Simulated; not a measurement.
**Structures of BaZr: which is lowest?**

Plane-wave DFT with scalar-relativistic PAW potentials, cutoff 420 eV, Γ-centred meshes chosen by cell and gap, Gaussian smearing with energies taken to zero width. Every cell was relaxed (cell and atoms) in a run of its own, within the symmetry of its start. Functional: PBE.

Relaxed structures (starts from databases or built by putting these elements on another compound's sites):
A. Pm-3m, 2 atoms in the computed cell, a = 4.044 Å; sites (symmetry × multiplicity) Ba m-3m × 1, Zr m-3m × 1; start: built
B. P4/mmm, 2 atoms in the computed cell, a = 3.397 Å, c = 5.682 Å; sites (symmetry × multiplicity) Ba 4/mmm × 1, Zr 4/mmm × 1; start: built

Question: Rank them by energy. Could pressure change the order?

Answer:
| structure | group | E − E(lowest) (meV/atom) | V (Å³/atom) | gap on mesh (eV) |
| --- | --- | --- | --- | --- |
| B | P4/mmm | 0.0 | 32.79 | 0.00 |
| A | Pm-3m | 142 | 33.07 | 0.00 |

B is lowest, 142 meV/atom under A. The lowest is also the densest of these, so pressure wouldn't bring one of the others in at first order. Other structures may lie lower than all of these, and vibrations aren't counted.

Spin-orbit coupling is left out, which matters for the bands of heavy elements.

Time and hardware: of two timed runs behind this (PBE cell relaxation; inputs of 2 atoms), the shorter needed 32 s of wall time and the longer 97 s, on one thread of Arm Neoverse V1. Launch command: `dft run input.yaml --threads 1 --pin off --max-ram 2560MiB --backend cpu --events-out ev --progress --plain --runs-dir out`. The hosts were shared with other jobs. The program was a development build.
